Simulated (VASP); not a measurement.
# BeTe in VASP: one cell, several levels of theory, part 2 of 2

VASP 6.6.1, plane waves, PAW. Earlier steps stand in the parts before.

### 3 r2SCAN at this geometry

The input, INCAR:

```
ENCUT = 520.000000
SIGMA = 0.010000
EDIFF = 1.00e-07
ALGO = Normal
METAGGA = R2SCAN
PREC = Accurate
IBRION = -1
ISIF = 2
ISMEAR = 0
NBANDS = 11
NELM = 120
NSW = 0
LASPH = .TRUE.
LCHARG = .FALSE.
LWAVE = .FALSE.
LREAL = .FALSE.
```

The input, KPOINTS:

```
KPOINTS created by Atomic Simulation Environment
0
Gamma
8 8 8
0 0 0
```

The input, KPOINTS_OPT:

```
special points
7
Reciprocal
0.0000000000 0.0000000000 0.0000000000 1
-0.5000000000 -0.5000000000 0.0000000000 1
-0.3750000000 -0.3750000000 0.2500000000 1
-0.3750000000 0.0000000000 0.3750000000 1
0.0000000000 0.0000000000 0.5000000000 1
-0.5000000000 -0.2500000000 0.2500000000 1
0.0000000000 0.5000000000 0.5000000000 1
```

The input, POSCAR:

```
Be Te
 1.0000000000000000
    -0.0812157754000000    2.8367923533999999    2.8367923533999999
     2.8367923533999999   -0.0812157754000000    2.8367923533999999
     2.8367923533999999    2.8367923533999999   -0.0812157754000000
 Be  Te
   1   1
Cartesian
 -0.0077512726149652 -0.0077512726149652 -0.0077512726149652
  1.4058435054649649  1.4058435054649647  1.4058435054649652
```

Run with:

```bash
$ mpirun -np 1 vasp_std
```

Standard output, without the iteration lines:

```text
POSCAR found type information on POSCAR BeTe
 POSCAR found :  2 types and       2 ions
 -----------------------------------------------------------------------------
|                                                                             |
|                                                                             |
|     You enforced a specific xc type in the INCAR file but a different       |
|     I HOPE YOU KNOW WHAT YOU ARE DOING!                                     |
|                                                                             |
 -----------------------------------------------------------------------------

 LDA part: xc-table for (None), standard interpolation
 POSCAR, INCAR and KPOINTS ok, starting setup
 FFT: planning ... GRIDC
 FFT: planning ... GRID_SOFT
 FFT: planning ... GRID
 WAVECAR not read
 entering main loop
 Start KPOINTS_OPT (optional k-point list driver)
k-point batch [1-7\7]
```

OSZICAR:

```text
N       E                     dE             d eps       ncg     rms          rms(c)
DAV:   1    -0.417906627761E+01   -0.41791E+01   -0.33750E+03  1430   0.601E+02
DAV:   2    -0.305077404658E+02   -0.26329E+02   -0.25286E+02  1816   0.926E+01
DAV:   3    -0.317347398596E+02   -0.12270E+01   -0.12243E+01  1861   0.211E+01
DAV:   4    -0.317468553474E+02   -0.12115E-01   -0.12114E-01  1725   0.242E+00
DAV:   5    -0.317470566524E+02   -0.20130E-03   -0.20130E-03  1808   0.305E-01    0.423E+00
DAV:   6    -0.306401991118E+02    0.11069E+01   -0.15451E-01  1514   0.258E+00    0.306E+00
DAV:   7    -0.306510020018E+02   -0.10803E-01   -0.13575E-01  1648   0.215E+00    0.377E-01
DAV:   8    -0.306487402893E+02    0.22617E-02   -0.81451E-03  1691   0.438E-01    0.395E-01
DAV:   9    -0.306493801595E+02   -0.63987E-03   -0.79491E-04  1670   0.192E-01    0.144E-01
DAV:  10    -0.306494340887E+02   -0.53929E-04   -0.11368E-04  1761   0.638E-02    0.393E-02
DAV:  11    -0.306494379323E+02   -0.38437E-05   -0.14319E-05  1692   0.289E-02    0.148E-02
DAV:  12    -0.306494388786E+02   -0.94625E-06   -0.61813E-07  1620   0.648E-03    0.167E-03
DAV:  13    -0.306494389124E+02   -0.33797E-07   -0.29670E-07  1657   0.252E-03
   1 F= -.30649439E+02 E0= -.30649439E+02  d E =-.165550E-41
       N       E                     dE             ncg
DAV:   1     0.146676734790E+04   -0.15936E+04      154
DAV:   2     0.128049988516E+04   -0.18627E+03      194
DAV:   3     0.127357749646E+04   -0.69224E+01      217
DAV:   4     0.127350970301E+04   -0.67793E-01      181
DAV:   5     0.127350808789E+04   -0.16151E-02      209
DAV:   6     0.127350804654E+04   -0.41350E-04      183
DAV:   7     0.127350804497E+04   -0.15733E-05      206
DAV:   8     0.127350804491E+04   -0.61380E-07      173
```

OUTCAR, selected sections:

```text
k-points           NKPTS =     65   k-points in BZ     NKDIM =     65   number of bands    NBANDS=     11

   NELECT =       8.0000    total number of electrons

   dimension x,y,z NGX =    30 NGY =   30 NGZ =   30
   dimension x,y,z NGXF=    60 NGYF=   60 NGZF=   60

  energy-cutoff  :      520.00
  volume of cell :       47.62
      direct lattice vectors                 reciprocal lattice vectors
    -0.081215775  2.836792353  2.836792353    -0.168861317  0.173838208  0.173838208
     2.836792353 -0.081215775  2.836792353     0.173838208 -0.168861317  0.173838208
     2.836792353  2.836792353 -0.081215775     0.173838208  0.173838208 -0.168861317

 k-points in reciprocal lattice and weights: KPOINTS created by Atomic Simulation Env
   0.00000000  0.00000000  0.00000000       0.002
   0.12500000 -0.00000000 -0.00000000       0.012
   0.25000000 -0.00000000 -0.00000000       0.012
   0.37500000 -0.00000000 -0.00000000       0.012
   0.50000000 -0.00000000 -0.00000000       0.006
   0.12500000  0.12500000 -0.00000000       0.012
   0.25000000  0.12500000 -0.00000000       0.023
   0.37500000  0.12500000 -0.00000000       0.023
[... 57 more k-points ...]

 E-fermi :   4.4967

 k-point     1 :       0.0000    0.0000    0.0000
  band No.  band energies     occupation
      1      -8.1278      2.00000
      2       4.1499      2.00000
      3       4.1499      2.00000
      4       4.4046      2.00000
      5       8.0053      0.00000
      6       8.1788      0.00000
      7       8.1788      0.00000
      8       8.8486      0.00000
      9      13.1770      0.00000
     10      14.8689      0.00000
     11      14.8689      0.00000

 k-point     2 :       0.1250   -0.0000   -0.0000
  band No.  band energies     occupation
      1      -7.9887      2.00000
      2       2.9239      2.00000
      3       3.9615      2.00000
      4       4.1614      2.00000
      5       8.1236      0.00000
      6       8.4950      0.00000
      7       8.8619      0.00000
      8       9.5662      0.00000
      9      13.5901      0.00000
     10      13.9804      0.00000
     11      14.2127      0.00000

 k-point     3 :       0.2500   -0.0000   -0.0000
  band No.  band energies     occupation
      1      -7.6081      2.00000
      2       0.9916      2.00000
      3       3.5951      2.00000
      4       3.7429      2.00000
      5       7.9592      0.00000
      6       9.0342      0.00000
      7       9.3385      0.00000
      8      11.5494      0.00000
      9      13.6005      0.00000
     10      13.8486      0.00000
     11      14.1854      0.00000

 k-point     4 :       0.3750   -0.0000   -0.0000
  band No.  band energies     occupation
      1      -7.1333      2.00000
      2      -0.5250      2.00000
      3       3.3049      2.00000
      4       3.4123      2.00000
      5       7.7798      0.00000
      6       9.2266      0.00000
      7       9.4866      0.00000
      8      12.7197      0.00000
      9      14.2680      0.00000
     10      14.4925      0.00000
     11      15.3537      0.00000

 k-point     5 :       0.5000   -0.0000   -0.0000
  band No.  band energies     occupation
      1      -6.8918      2.00000
      2      -1.1252      2.00000
      3       3.1996      2.00000
      4       3.2919      2.00000
      5       7.7122      0.00000
      6       9.2185      0.00000
      7       9.4718      0.00000
      8      12.7774      0.00000
      9      15.4300      0.00000
     10      15.8138      0.00000
     11      16.6617      0.00000

 k-point     6 :       0.1250    0.1250   -0.0000
  band No.  band energies     occupation
      1      -7.9361      2.00000
      2       3.1556      2.00000
      3       3.5289      2.00000
      4       3.7580      2.00000
      5       7.9257      0.00000
      6       8.9659      0.00000
      7       9.1236      0.00000
      8       9.6066      0.00000
      9      12.8892      0.00000
     10      14.0089      0.00000
     11      15.1141      0.00000

 k-point     7 :       0.2500    0.1250   -0.0000
  band No.  band energies     occupation
      1      -7.6288      2.00000
      2       1.5420      2.00000
      3       3.2469      2.00000
      4       3.3628      2.00000
      5       8.0583      0.00000
      6       8.9833      0.00000
      7       9.9700      0.00000
      8      10.4817      0.00000
      9      13.0621      0.00000
     10      14.6493      0.00000
     11      15.0587      0.00000

 k-point     8 :       0.3750    0.1250   -0.0000
  band No.  band energies     occupation
      1      -7.1716      2.00000
      2      -0.0504      2.00000
      3       2.8733      2.00000
      4       3.0307      2.00000
      5       8.2647      0.00000
      6       9.1609      0.00000
      7      10.2137      0.00000
      8      11.0198      0.00000
      9      14.5533      0.00000
     10      14.7668      0.00000
     11      15.9305      0.00000

 k-point     9 :       0.5000    0.1250    0.0000
  band No.  band energies     occupation
      1      -6.8299      2.00000
      2      -0.9324      2.00000
      3       2.4922      2.00000
      4       3.0006      2.00000
      5       8.2713      0.00000
      6       9.2877      0.00000
      7      10.0298      0.00000
      8      12.3372      0.00000
      9      14.4138      0.00000
     10      15.8707      0.00000
     11      16.7964      0.00000

 k-point    10 :      -0.3750    0.1250   -0.0000
  band No.  band energies     occupation
      1      -6.9233      2.00000
      2      -0.7078      2.00000
      3       2.3174      2.00000
      4       3.2368      2.00000
      5       8.3751      0.00000
      6       9.4440      0.00000
      7       9.7924      0.00000
      8      12.8176      0.00000
      9      14.1940      0.00000
     10      14.8135      0.00000
     11      16.1070      0.00000

 k-point    11 :      -0.2500    0.1250   -0.0000
  band No.  band energies     occupation
      1      -7.3523      2.00000
      2       0.4875      2.00000
      3       2.4436      2.00000
      4       3.6545      2.00000
      5       8.5443      0.00000
      6       9.4511      0.00000
      7       9.6054      0.00000
      8      11.5615      0.00000
      9      13.2670      0.00000
     10      14.5370      0.00000
     11      15.4509      0.00000

[... the tables of k-points 12 to 65 left out ...]

  Total       -0.7543083     -0.7543083     -0.7543083      0.3974768      0.3974768      0.3974768
  in kB      -25.3799435    -25.3799435    -25.3799435     13.3737613     13.3737613     13.3737613
  external PRESSURE =     -25.3799435 kB  Pullay stress =       0.0000000 kB

 POSITION                                       TOTAL-FORCE (eV/Angst)
 -----------------------------------------------------------------------------------
      5.58462      5.58462      5.58462        -0.003837     -0.003837     -0.003837
      1.40584      1.40584      1.40584         0.003837      0.003837      0.003837
 -----------------------------------------------------------------------------------
    total drift:                                0.000285      0.000285      0.000285

  FREE ENERGIE OF THE ION-ELECTRON SYSTEM (eV)
  ---------------------------------------------------
  free  energy   TOTEN  =       -30.6494389124 eV

  energy  without entropy=      -30.6494389124  energy(sigma->0) =      -30.64943891
```

Hardware: 1 MPI rank of Intel Xeon 6975P-C, shared host.

The levels at the points of KPOINTS_OPT are read from vasprun.xml.

Band energies at the special points (eV, zero at the top of v, the last band that the electrons fill by count):

```csv
point,v−1,v,c,c+1
Γ,-0.25,0.00,3.60,3.77
X,-2.82,-2.51,2.26,2.96
U,-3.79,-2.41,2.83,5.84
K,-3.86,-2.13,3.17,5.20
L,-1.21,-1.11,3.31,4.81
W,-3.65,-3.17,5.34,5.67
```

The r2SCAN gap is 2.26 eV and indirect (Γ to X), with 3.60 eV as the least direct one. The pressure is -2.54 GPa; the forces vanish within 0.01 eV/Å.

### 4 Summary

This closing draws on all 2 parts.

| level | gap (eV) | pressure (GPa) | unnamed code: gap (eV) | unnamed code: pressure (GPa) |
| --- | --- | --- | --- | --- |
| PBE | 1.92 | -2.25 | 1.93 | -2.36 |
| r2SCAN | 2.26 | -2.54 | 2.27 | -2.65 |

**Reading.** The gap spans 1.92 eV (PBE) to 2.26 eV (r2SCAN). Spin-orbit coupling is left out, though the cell holds Te (Z = 52); in an element this heavy it can shift bands and gaps by tenths of an eV. The two programs agree on the gap within 0.02 eV, far less than the spread between functionals. The two codes have different PAW datasets and cutoffs. VASP's cell holds 8 valence electrons and the unnamed code's 18.

Wall-clock times with 2 atoms in the input: PBE single point, 15 s; r2SCAN single point, 60 s. They ran on one MPI rank of Intel Xeon 6975P-C. This isn't a like-for-like benchmark. The machines were shared with other jobs.
